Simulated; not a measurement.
**Band gap of InGa3P4 (quasi-random alloy, started on the GaP lattice) (P1) from density functionals to GW**

Wanted: a ladder of band gaps for InGa3P4 (quasi-random alloy, started on the GaP lattice) (P1), from density functionals to G0W0.

Method: density functionals, hybrids and G0W0, plane waves, PAW.

### Step 1. The structure

The cell holds 32 atoms: 4 In, 12 Ga and 16 P. Cell: a = 9.523 Å, b = 9.517 Å, c = 9.526 Å, α = 109.5°, β = 109.5°, γ = 109.5°. It derives from GaP.

The structure was relaxed with LDA. The runs that relaxed it are not among those shown. The default PAW set here is soft_2. Its files were made with PBE.

### Step 2. LDA on the 4×4×4 mesh

Levels along a band path and on the mesh show where this functional puts the band edges.

This step: DFT, LDA, plane waves, PAW.

File input.yaml:

```yaml
crystal:
  lattice:
    - [-5.4989512258, 5.4978496501, -5.497210026]
    - [5.4935713785, 5.4927031726, 5.4974433958]
    - [5.501156881, -5.4980830199, -5.499649051]
  atoms:
    - { symbol: In, position: [0.0019455471, 0.0010466254, 0.003578631] }
    - { symbol: Ga, position: [0.2507487198, 0.5020930122, 0.2534092236] }
    - { symbol: In, position: [0.493890456, -0.0056853245, 0.4965840549] }
    - { symbol: In, position: [0.7480790816, 0.502157747, 0.7507311251] }
    - { symbol: Ga, position: [0.7481986708, 0.2526738037, 0.0104105937] }
    - { symbol: Ga, position: [-0.0016963278, 0.7480770981, 0.254647812] }
    - { symbol: Ga, position: [0.2479029264, 0.2519149273, 0.4996794271] }
    - { symbol: Ga, position: [0.4941550815, 0.7480833008, 0.7496998741] }
    - { symbol: Ga, position: [0.5018644653, 0.5015072646, 0.0037858935] }
    - { symbol: Ga, position: [0.7483314267, -0.0025978678, 0.2462038801] }
    - { symbol: Ga, position: [0.0025758299, 0.5025341734, 0.4967718416] }
    - { symbol: Ga, position: [0.2532098929, -0.0016672968, 0.7504801692] }
    - { symbol: Ga, position: [0.2568668173, 0.7521933992, -0.0003430221] }
    - { symbol: Ga, position: [0.5016312182, 0.2519442223, 0.2456487366] }
    - { symbol: Ga, position: [0.7470586592, 0.7431295403, 0.4904895599] }
    - { symbol: In, position: [0.0062893271, 0.251644091, 0.7503202556] }
    - { symbol: P, position: [-0.0017308374, 0.2635339621, 0.0134278282] }
    - { symbol: P, position: [0.2333612526, 0.7351288435, 0.2334431759] }
    - { symbol: P, position: [0.4853294545, 0.2482120447, 0.4831380856] }
    - { symbol: P, position: [0.7353823231, 0.7533435924, 0.7350975434] }
    - { symbol: P, position: [0.7493606912, 0.5010237188, 0.0144394876] }
    - { symbol: P, position: [-0.000700144, -0.0019965854, 0.2632392118] }
    - { symbol: P, position: [0.249056584, 0.5010983673, 0.499814175] }
    - { symbol: P, position: [0.5027572883, 0.001120332, 0.7641606692] }
    - { symbol: P, position: [0.502576609, 0.7477600312, -0.0004413212] }
    - { symbol: P, position: [0.7521680945, 0.2509477108, 0.256843695] }
    - { symbol: P, position: [0.0022521813, 0.7505775797, 0.5027373685] }
    - { symbol: P, position: [0.2685054201, 0.2506350759, 0.7521252473] }
    - { symbol: P, position: [0.2630613036, 0.0008523555, -0.0001740502] }
    - { symbol: P, position: [0.4954435286, 0.4973499763, 0.2461316096] }
    - { symbol: P, position: [0.7488661191, -0.0132329678, 0.4860968863] }
    - { symbol: P, position: [0.0132583397, 0.5145972471, 0.7478223322] }
kpoints:
  mp_grid: { grid: [4, 4, 4] }
  band_path:
    path:
      - [[0.0, 0.0, 0.0], [0.5, 0.0, 0.0]]
      - [[0.0, 0.5, 0.0], [0.0, 0.0, 0.0], [0.0, 0.0, 0.5]]
      - [[0.5, 0.5, 0.5], [0.0, 0.0, 0.0]]
    npoints: 10
hamiltonian:
  xc: lda
scf:
  occupations: { method: fermi_dirac, width: 0.02 }
  n_extra_bands: 14
output:
  eigenvalues: true
  write_density: true
  write_potential: true
  elf: true
  volumetric_format: npy
```

Launch:

```
$ dft run input.yaml --threads 2 --pin off --max-ram 92160MiB --backend cuda --events-out ev --progress --plain --runs-dir out --devices 1 --max-vram 13GiB  # rebuilt from the run's record
```

Numbers of over 12 decimals in the logs are rounded to 6 here.

Log:

```text
scf.n_extra_bands = 14 over 144 filled bands (N_el = 288.0): the run solves 158 bands
GPUs: using 1 of 1 available (devices: 1).
Engine: dft, x86_64-unknown-linux-gnu
Pseudopotentials: kind: paw
Pseudopotential: In, paw, valence charge 13, recommended cutoff 420 eV (normal), In.paw
Pseudopotential: Ga, paw, valence charge 13, recommended cutoff 420 eV (normal), Ga.paw
Pseudopotential: P, paw, valence charge 5, recommended cutoff 420 eV (normal), P.paw
Functional definition: SPW92
  exchange = slater_x
  correlation = pw_c
device memory: the entry about to start is reckoned to put 7.8 GiB on a device that reports 64.3 GiB free (of which the cap on the GPU budget leaves the run 13.0 GiB)
GPU FFT provider: cuFFT
GPU libraries: cuBLAS 13.8.2, cuFFT 12.4.0, cuSOLVER 12.3.4
Crystal: 32 atoms, lattice volume = 664.420 Å³
Basis set: ecut = 420 eV, 12887 PW (Γ)
Bands: 158, of which v1, the nominal top of the filled ones, is band 144 counted from 1 (143 counted from 0)
Symmetry: 1 space group operations
Space group: P1 (ITA 1), of the structure as read, at distance tolerance 8.7e-5 Å
k-points: 36 of 64 (time reversal used)
Non-local potential: In, projectors of the file, l = 0: 2, l = 1: 2, l = 2: 2, l = 3: 2
Non-local potential: Ga, projectors of the file, l = 0: 2, l = 1: 2, l = 2: 3, l = 3: 1
Non-local potential: P, projectors of the file, l = 0: 2, l = 1: 2, l = 2: 2
PAW form: soft (Blöchl's): semilocal exchange-correlation on the pseudo side does not see the compensation charge
PAW frozen core: In, regenerated for the run's functional, and the local potential with it (the file was generated under x = pbe(κ = 0.804, μ = 0.219515), c = pbe(β = 0.066725))
PAW frozen core: Ga, regenerated for the run's functional, and the local potential with it (the file was generated under x = pbe(κ = 0.804, μ = 0.219515), c = pbe(β = 0.066725))
PAW frozen core: P, regenerated for the run's functional, and the local potential with it (the file was generated under x = pbe(κ = 0.804, μ = 0.219515), c = pbe(β = 0.066725))
PAW one-centre angular grid: In, 590 points (default); XC on 64 Gauss nodes
PAW one-centre angular grid: Ga, 590 points (default); XC on 64 Gauss nodes
PAW one-centre angular grid: P, 110 points (default); XC on 64 Gauss nodes
Initial density: superposition of atomic densities (neutral atoms: chi_scale 0, normalization atom), corrected by the library's trained network
Initial wavefunctions: pseudopotential atomic-orbital guess
GPU buffer pool allocated for 262144 grid points (all kernels)
GPU transforms: local potential and band sums: pruned to the plane-wave sphere, on 64×64×64
Functional: x = slater, c = lda
SCF iter   1: F=—  HF=-77939.066021 eV  |F-HF|=—  |Δ(HF+E_count)|=         —  Δρ=7.22e-3  dr2=3.09e-1  ethr=1.77e-3  ⟨swp⟩=8.5  Hψ=24400  notcnv=0
preconditioner: auto → Resta (q_TF=auto, 2.373 Å⁻¹)  ε∞=4.6  [insulator: Δε(μ)=1.254 eV  Ē_g=12.885 eV  σ=0.020 eV  W_gap=1.00  n_scr=140 (ndim 8)  ℏωp=24.4 eV  f_vac=0.009  D(μ)=0.00/eV (n_scr^D=0)  ε∞_Penn≈4.6]
SCF iter   2: F=—  HF=-77938.983160 eV  |F-HF|=—  |Δ(HF+E_count)|=   8.29e-2  Δρ=3.44e-3  dr2=7.24e-2  ethr=1.07e-4  ⟨swp⟩=2.1  Hψ=8378  notcnv=0  defer=311
SCF iter   3: F=—  HF=-77938.964509 eV  |F-HF|=—  |Δ(HF+E_count)|=   1.87e-2  Δρ=5.91e-4  dr2=1.98e-3  ethr=2.51e-5  ⟨swp⟩=2.4  Hψ=7910  notcnv=0  defer=311
SCF iter   4: F=—  HF=-77938.965084 eV  |F-HF|=—  |Δ(HF+E_count)|=   5.75e-4  Δρ=3.09e-4  dr2=6.30e-4  ethr=6.88e-7  ⟨swp⟩=3.0  Hψ=11429  notcnv=0  defer=311
SCF iter   5: F=—  HF=-77938.963293 eV  |F-HF|=—  |Δ(HF+E_count)|=   1.79e-3  Δρ=7.37e-5  dr2=5.56e-5  ethr=2.19e-7  ⟨swp⟩=2.0  Hψ=10559  notcnv=0  defer=311
SCF iter   6: F=—  HF=-77938.964097 eV  |F-HF|=—  |Δ(HF+E_count)|=   8.04e-4  Δρ=3.06e-5  dr2=5.95e-6  ethr=1.93e-8  ⟨swp⟩=3.0  Hψ=12723  notcnv=0  defer=311
SCF iter   7: F=—  HF=-77938.964096 eV  |F-HF|=—  |Δ(HF+E_count)|=   8.55e-7  Δρ=5.49e-6  dr2=2.07e-7  ethr=2.07e-9  ⟨swp⟩=3.1  Hψ=11086  notcnv=0  defer=311
SCF iter   8: F=-77938.964096 eV  HF=-77938.964096 eV  |F-HF|=1.20e-8  |Δ(HF+E_count)|=   5.30e-8  Δρ=1.71e-6  dr2=2.48e-8  ethr=3.47e-11  ⟨swp⟩=10.5  Hψ=18365  notcnv=0
SCF 1 converged in 8 iterations: F = -77938.964096 eV  dr2 = 2.48e-8
[...]
device memory: the entry about to start is reckoned to put 5.4 GiB on a device that reports 68.9 GiB free (of which the cap on the GPU budget leaves the run 13.0 GiB)
NSCF: frozen V_eff on 43 k-points
SCF converged after 8 iterations
Free energy (F): -77938.964096 eV
Harris-Foulkes:  -77938.964096 eV  (|F-HF|=1.20e-8)
Internal energy: -77938.964096 eV  (E = F + TS)
E sigma→0 (E₀):  -77938.964096 eV
Fermi energy:    7.936629 eV
--- Per-component energies (eV) ---
  E_band       = -900.809323
  E_kinetic    = 3512.126072
  E_local      = -31881.186926  (includes V_loc(G=0)·N_el)
  E_nonlocal   = 7168.416527
  E_hartree    = 14354.682247
  E_xc         = -2666.028712
  E_vxc        = -2091.308844  (∫ρ·V_xc dr)
  E_paw        = -47660.330926  (= ΣΔE_a)
  E_vpaw       = -6318.216447  (= ΣTr[D̂ρ^β])
  E_aug_tail   = -0.001297  (compensation charges beyond the density's cutoff)
  E_ewald      = -20790.398609
  E_core_change = 23.757528  (= ΣΔE_core)
  E_smearing   = -0.000000  (= −TS)
  E_closure    = -0.000000  (closes the sum)
  Σ components = -77938.964096   (vs F -77938.964096, Δ=0.00e0)
--- Band table (eV; the first three rows and the last of 36) ---
  k-point 0: bands = [... 140 lower, 6.2507, 7.2292, 7.2451, 7.2771, 8.6405, 8.6647, 8.6835, 8.7027, ... 10 higher]
  k-point 1: bands = [... 140 lower, 6.2277, 6.5766, 6.8886, 7.1906, 8.9075, 8.9612, 8.9991, 9.3262, ... 10 higher]
  k-point 2: bands = [... 140 lower, 5.9786, 6.1025, 6.8875, 7.0474, 9.1203, 9.4210, 9.6844, 9.7495, ... 10 higher]
  k-point 35: bands = [... 140 lower, 6.2159, 6.2251, 6.2723, 6.3858, 8.5910, 8.6460, 8.7414, 8.8431, ... 10 higher]
```

Elapsed: 16 s, on 1 × NVIDIA H100 80GB HBM3 (shared by 6 runs) with 2 threads of AMD EPYC 7R13 (Zen 3), shared host; peak memory 2.2 GiB; 25 s of CPU time.

The column dr2 measures how far the density is from self-consistency, as an energy; F and HF (Harris–Foulkes) agree once it is small.

Numbers from this step:

```
filled bands         : 144
gap                  : 1.314 eV
valence top at       : Γ
conduction bottom at : R
least direct gap     : 1.363 eV
```

Over mesh and path the gap is 1.314 eV, in a supercell, where edges may be folded.

### Step 3. LDA+SOC on the 4×4×4 mesh

This run has two-component orbitals with spin-orbit coupling.

This step: DFT, LDA with spin-orbit coupling, plane waves, PAW.

Changes to input.yaml since step 2:

```diff
@@ -42,6 +42,8 @@
     path:
-      - [[0.0, 0.0, 0.0], [0.5, 0.0, 0.0]]
-      - [[0.0, 0.5, 0.0], [0.0, 0.0, 0.0], [0.0, 0.0, 0.5]]
-      - [[0.5, 0.5, 0.5], [0.0, 0.0, 0.0]]
-    npoints: 10
+      - [0.0, 0.0, 0.0]
+      - [0.5, 0.0, 0.0]
+      - [0.0, 0.5, 0.0]
+      - [0.0, 0.0, 0.5]
+      - [0.5, 0.5, 0.5]
+    npoints: 1
 hamiltonian:
@@ -49,4 +51,7 @@
 scf:
-  occupations: { method: fermi_dirac, width: 0.02 }
-  n_extra_bands: 14
+  occupations: { method: fixed }
+  n_extra_bands: 28
+magnetization:
+  noncollinear: true
+  spin_orbit: true
 output:
```

Log:

```text
[...]
GPUs: using 1 of 1 available (devices: 1).
[...]
non-collinear run that drives no moment, with spin-orbit: no starting moment large enough to seed its density (crystal.atoms[].spin), no starting occupations that ask for one, no magnetisation constraint and no magnetic field, so the semilocal B_xc is pinned to zero
GPU FFT provider: cuFFT
GPU libraries: cuBLAS 13.8.2, cuFFT 12.4.0, cuSOLVER 12.3.4
Crystal: 32 atoms, lattice volume = 664.420 Å³
Basis set: ecut = 420 eV, 12887 PW (Γ)
Bands: 316, of which v1, the nominal top of the filled ones, is band 288 counted from 1 (287 counted from 0)
Symmetry: 1 space group operations + 1 with time reversal
[...]
k-points: 36 of 64 (time reversal used)
Projection manifold: j_resolved (fully-relativistic pseudo-atomic orbitals)
[...]
GPU buffer pool allocated for 262144 grid points (all kernels)
[...]
site 7: m = (+0.0000, +0.0000, +0.0000) μB, |m| = 0.0000 μB  (R = 0.96 Å)
[...]
site 28: m = (+0.0000, +0.0000, +0.0000) μB, |m| = 0.0000 μB  (R = 0.96 Å)
  site 29: m = (+0.0000, +0.0000, +0.0000) μB, |m| = 0.0000 μB  (R = 0.97 Å)
  site 30: m = (+0.0000, +0.0000, +0.0000) μB, |m| = 0.0000 μB  (R = 0.96 Å)
  site 31: m = (+0.0000, +0.0000, +0.0000) μB, |m| = 0.0000 μB  (R = 0.96 Å)
Free energy (F): -77947.286066 eV
[...]
Internal energy: -77947.286066 eV  (E = F + TS)
E sigma→0 (E₀):  -77947.286066 eV
Fermi energy:    7.298878 eV
[...]
--- Band table (eV; the first three rows and the last of 36) ---
  k-point 0: bands = [... 284 lower, 7.2688, 7.2688, 7.2989, 7.2989, 8.6404, 8.6404, 8.6639, 8.6639, ... 24 higher]
  k-point 1: bands = [... 284 lower, 6.8608, 6.9054, 7.1889, 7.1966, 8.9054, 8.9081, 8.9502, 8.9703, ... 24 higher]
  k-point 2: bands = [... 284 lower, 6.8868, 6.8868, 7.0467, 7.0467, 9.1196, 9.1196, 9.4204, 9.4204, ... 24 higher]
  k-point 35: bands = [... 284 lower, 6.2871, 6.2871, 6.3959, 6.3959, 8.5904, 8.5904, 8.6455, 8.6455, ... 24 higher]
[key lines of the parts left out:]
SCF converged after 10 iterations
Magnetization: |M| = 0.0000 μB,  M = (+0.0000, +0.0000, +0.0000) μB
```

The job ended after 43 s (1 × NVIDIA H100 80GB HBM3 (shared by 6 runs) with 2 threads; peak memory 6.3 GiB).

This step gave:

```yaml
gap: 1.291 eV
valence_top_at: Γ
conduction_bottom_at: R
least_direct_gap: 1.342 eV
```

Over mesh and listed points the gap is 1.291 eV, in a supercell, where edges may be folded. LDA+SOC against LDA: 1.291 − 1.314 = −0.023 eV, with the same mesh, set of files (read in its fully relativistic form for the spin-orbit run) and cutoff, and both edges at the same k points. The spin-orbit run sees mesh and listed points alone, so its gap is an upper bound: the coupling can move an edge off these points, the more so as this crystal has no centre of inversion, and the change over the zone, its sign included where it is small, is not known.

### Step 4. HSE06 on the 2×2×2 mesh

HSE06 mixes in a quarter of exact exchange at short range.

This step: DFT, HSE06, plane waves, PAW.

Changes to input.yaml since step 3:

```diff
@@ -39,3 +39,3 @@
 kpoints:
-  mp_grid: { grid: [4, 4, 4] }
+  mp_grid: { grid: [2, 2, 2] }
   band_path:
@@ -49,14 +49,7 @@
 hamiltonian:
-  xc: lda
+  xc: hse06
 scf:
   occupations: { method: fixed }
-  n_extra_bands: 28
-magnetization:
-  noncollinear: true
-  spin_orbit: true
+  n_extra_bands: 14
 output:
   eigenvalues: true
-  write_density: true
-  write_potential: true
-  elf: true
-  volumetric_format: npy
```

Log:

```text
[...]
GPUs: using 1 of 1 available (devices: 1).
[...]
davidson cushion auto → on  (no smearing: the cushion is to keep the highest requested band from converging to the state above it; pin scf.eigensolver.cushion to override)
[...]
GPU FFT provider: cuFFT
GPU libraries: cuBLAS 13.8.2, cuFFT 12.4.0, cuSOLVER 12.3.4
Crystal: 32 atoms, lattice volume = 664.420 Å³
Basis set: ecut = 420 eV, 12887 PW (Γ)
[...]
Fermi energy:    7.096709 eV
[...]
--- Band table (eV; the first three rows and the last of 8) ---
  k-point 0: bands = [... 140 lower, 6.0030, 7.0478, 7.0645, 7.0967, 9.2570, 9.2736, 9.2952, 9.5336, ... 10 higher]
  k-point 1: bands = [... 140 lower, 5.7395, 5.8767, 6.6815, 6.8559, 9.7980, 10.1028, 10.4114, 10.5028, ... 10 higher]
  k-point 2: bands = [... 140 lower, 5.7529, 6.0167, 6.7001, 6.8342, 9.8145, 10.0298, 10.3704, 10.4281, ... 10 higher]
  k-point 7: bands = [... 140 lower, 5.9591, 5.9695, 6.0203, 6.1410, 9.3850, 9.4362, 9.5431, 9.6492, ... 10 higher]
[key lines of the parts left out:]
Free energy (F): -79920.544828 eV
```

Run time: 2.4 min. Hardware: 1 × NVIDIA H100 80GB HBM3 (shared by 6 runs) with 2 threads; peak memory 2.4 GiB.

Numbers from this step:

- gap: 2.160 eV
- valence top at: Γ
- conduction bottom at: Γ
- least direct gap: 2.160 eV
- exact-exchange fraction: 0.25

Over mesh and listed points the gap is 2.160 eV, in a supercell, where edges may be folded. HSE06 against LDA: 2.160 − 1.314 = +0.846 eV. The runs also differ in mesh (4×4×4 and 2×2×2), and the conduction bottom lies at another k point, so how much of this comes from the functional alone is not known.

[end of part 1 of 2]

[Paths, hosts, dates, memory and timing lines, banners, echoed tables and standing remarks are left out of the program output.]

[Logs are printed without paths, hosts, clocks, repeated set-up lines and the standing remarks that a program may print on its own settings, such as how far it seeks lower states.]

[Runs of the session that timed out or met a known fault of the program may be left out.]

[Cells called generated may have been cut or substituted from an entry of the Crystallography Open Database or the Materials Project.]

[Hosts, paths, dates, database ids (printed as entryN), source tags and the programs' standing remarks are cut or masked in the printed files.]

[Where an RPA ε∞ is given, it is that of the G0W0 mesh and is not shown converged in it. Names of k-points follow the symmetry that the program found, which can be lower than the space group named. Band edges on a path are those of the sampled points; other points can move an edge, and change direct to indirect where valleys lie close.]

[Hybrid gaps are those of their k-mesh and are not shown converged in it.]
